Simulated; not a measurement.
## What a trial cell of SrO3 relaxes into

These are results of an electronic-structure code, DFT PBE, scalar-relativistic, plane waves, PAW, not measurements. Cutoff 420 eV, Γ-centred k mesh, Gaussian smearing, collinear spin, first started from parallel moments.

The start puts SrO3 on the BiF3 (D0_3) structure type (Fm-3m, No. 225), with Sr in place of Bi, O in place of F, at a guessed volume.

```yaml
crystal:
  lattice:
    - [0.00000, 3.15971, 3.15971]
    - [3.15971, 0.00000, 3.15971]
    - [3.15971, 3.15971, 0.00000]
  atoms:
    - { symbol: Sr, position: [0.00000, 0.00000, 0.00000] }
    - { symbol: O, position: [0.50000, 0.50000, 0.50000] }
    - { symbol: O, position: [0.25000, 0.25000, 0.25000] }
    - { symbol: O, position: [0.75000, 0.75000, 0.75000] }
```

Cell and atoms relax at zero pressure; the relaxation can't lower the symmetry of the start. After a coarse first stage the cell is made exact in the group found at 0.06 Å.

Energies over the elements count from the elements' standard structures at the same level (O₂ as a molecule), with no empirical corrections.

Problem. What does it relax into?

Solution. It keeps Fm-3m (No. 225). The result has the BiF3 (D0_3) structure. Conventional cell: a = 5.992 Å. Sr is coordinated by 8 O at 2.59 Å and 6 O at 3.00 Å; O on Wyckoff site b (1 atom of the primitive cell) has 8 O at 2.59 Å and 6 Sr at 3.00 Å; O on Wyckoff site c (2 atoms of the primitive cell) is coordinated by 4 O at 2.59 Å, 4 Sr at 2.59 Å and 6 O at 3.00 Å.

Space group Fm-3m (No. 225). a = 5.992 Å, b = 5.992 Å, c = 5.992 Å, α = 90.00°, β = 90.00°, γ = 90.00°
```json
{"atom": "Sr", "site": "4a", "symmetry": "m-3m", "x": "0.0000", "y": "0.0000", "z": "0.0000"}
{"atom": "O", "site": "4b", "symmetry": "m-3m", "x": "0.5000", "y": "0.0000", "z": "0.0000"}
{"atom": "O", "site": "8c", "symmetry": "-43m", "x": "0.2500", "y": "0.7500", "z": "0.7500"}
```

Problem. What are its volume, energy, gap and moment?

Solution. The volume per atom is 13.45 Å³. The density is 4.19 g/cm³. The energy over the elements is -0.52 eV/atom, the gap on the 14×14×14 mesh is 0 eV (a metal) and the net moment per atom is 1.00 μB. The largest site moment is 1.57 μB.

The final run used a 14×14×14 mesh on its 4-atom cell and 0.10 eV smearing. For metals, differences of a few meV/atom aren't resolved. Symmetry constrained the relaxation, so the result can be a saddle point. The steps took about 60 core-seconds in all.

Cost: 2 runs of about 1.1 core-minutes in all, on Arm Neoverse V2 (shared hosts).